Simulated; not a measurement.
# Quasiparticle levels of Li2O (Fm-3m)

These are results of G0W0@r²SCAN, full frequency by contour deformation, all-electron datasets in plane waves (scalar-relativistic, Gaussian nuclei) (unnamed-code-dev), not measurements.

Input files:

```json
{
 "crystal": {"lattice": [[0.0, 2.22915, 2.22915], [2.22915, 0.0, 2.22915], [2.22915, 2.22915, 0.0]], "atoms": [{"symbol": "O", "position": [0.0, 0.0, 0.0]}, {"symbol": "Li", "position": [0.25, 0.25, 0.25]}, {"symbol": "Li", "position": [0.75, 0.75, 0.75]}]},
 "basis": {"precision": "f64", "xc_grid": 2},
 "kpoints": {"mp_grid": {"grid": [4, 4, 4], "shift": [0, 0, 0]}},
 "hamiltonian": {"xc": "r2scan", "dispersion": "none", "pseudopotentials": {"kind": "all_electron", "nuclear_model": "gaussian"}},
 "magnetization": {"spin_polarized": false},
 "scf": {"lower_state_search": "off", "max_iter": 200, "occupations": {"method": "fixed"}, "convergence": {"dr2_threshold": "1e-10 eV"}},
 "output": {},
 "gw": {"n_empty_bands": 143, "ecut_chi": 200, "ecutfock_ratio": 1, "qp_bands": ["v1", "c1"], "screening": {"model": "contour_deformation"}}
}
```

Linearised quasiparticle energies, zero at the top filled Kohn-Sham level among these points. VB is the top filled band, CB the lowest empty one. Points in brackets are given in fractions of the reciprocal vectors. The wave cutoff came out at 4620 eV.

```json
{"k": "Γ", "band": "VB", "ε_KS (eV)": "0.00", "Σx − Vxc (eV)": "-5.11", "Σc (eV)": "3.33", "Z": "0.80", "ε_QP (eV)": "-1.42"}
{"k": "Γ", "band": "CB", "ε_KS (eV)": "6.83", "Σx − Vxc (eV)": "4.52", "Σc (eV)": "-3.52", "Z": "0.85", "ε_QP (eV)": "7.69"}
{"k": "(0, -0.5, -0.5)", "band": "CB", "ε_KS (eV)": "5.93", "Σx − Vxc (eV)": "4.17", "Σc (eV)": "-3.41", "Z": "0.87", "ε_QP (eV)": "6.58"}
```

The gap (from Γ to k = (0, -0.5, -0.5)) opens from 5.93 eV to 8.00 eV.

Electronic (ion-clamped) dielectric constant on this mesh, from the head of the inverse dielectric matrix: 2.5.

The cell is a model at fixed atoms and needn't be the relaxed known crystal. The mesh is coarse, so these are values at the stated settings, not converged ones. Band sums or response are cut, so the gap isn't at its basis limit. The gap is read on the mesh, and the crystal's band edges can lie off it. With r²SCAN or HSE06 the Kohn-Sham levels are generalised ones.
